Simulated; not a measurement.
**LiSb₃: from a trial structure to a relaxed crystal**

Computed with DFT PBE, scalar-relativistic, plane waves, PAW. Cutoff 420 eV, Γ-centred k mesh, Gaussian smearing, no spin polarisation in the final step.

The start puts LiSb₃ on the BiF3 (D0_3) structure type (Fm-3m, No. 225), with Li in place of Bi, Sb in place of F, at a guessed volume.

```yaml
crystal:
  lattice:
    - [0.00000, 3.79998, 3.79998]
    - [3.79998, 0.00000, 3.79998]
    - [3.79998, 3.79998, 0.00000]
  atoms:
    - { symbol: Li, position: [0.00000, 0.00000, 0.00000] }
    - { symbol: Sb, position: [0.50000, 0.50000, 0.50000] }
    - { symbol: Sb, position: [0.25000, 0.25000, 0.25000] }
    - { symbol: Sb, position: [0.75000, 0.75000, 0.75000] }
```

Cell and atoms relax at zero pressure; the relaxation can't lower the symmetry of the start.

Formation energies are uncorrected and refer to the elements' standard structures at the same level.

Problem. Which crystal results?

Solution. It keeps Fm-3m (No. 225). The result has the BiF3 (D0_3) structure. Conventional cell: a = 7.448 Å. Li has 8 Sb at 3.23 Å and 6 Sb at 3.72 Å; Sb on Wyckoff site b (1 atom of the primitive cell) has 8 Sb at 3.23 Å and 6 Li at 3.72 Å; Sb on Wyckoff site c (2 atoms of the primitive cell) is coordinated by 4 Li at 3.23 Å, 4 Sb at 3.23 Å and 6 Sb at 3.72 Å.

```cif
data_structure
_symmetry_space_group_name_H-M 'Fm-3m'
_symmetry_Int_Tables_number 225
_cell_length_a 7.4480
_cell_length_b 7.4480
_cell_length_c 7.4480
_cell_angle_alpha 90.000
_cell_angle_beta 90.000
_cell_angle_gamma 90.000
_cell_volume 413.15
loop_
_atom_site_label
_atom_site_type_symbol
_atom_site_symmetry_multiplicity
_atom_site_Wyckoff_symbol
_atom_site_fract_x
_atom_site_fract_y
_atom_site_fract_z
_atom_site_occupancy
Li1 Li 4 a 0.00000 0.00000 0.00000 1
Sb1 Sb 4 b 0.50000 0.00000 0.00000 1
Sb2 Sb 8 c 0.25000 0.75000 0.75000 1
```

Problem. What are its volume, energy, density and gap?

Solution. The volume per atom is 25.82 Å³ and the density is 5.98 g/cm³. The energy over the elements is 0.04 eV/atom and the gap on the 10×10×10 mesh is 0 eV (a metal).

The final run used a 10×10×10 mesh on its 4-atom cell and 0.10 eV smearing. For metals, differences of a few meV/atom aren't resolved. Spin–orbit coupling is left out. Symmetry constrained the relaxation, so the result can be a saddle point.

Cost: 2 runs of about 0.85 core-minutes in all, on Intel Xeon Platinum 8259CL (Skylake/Cascade Lake) (shared hosts).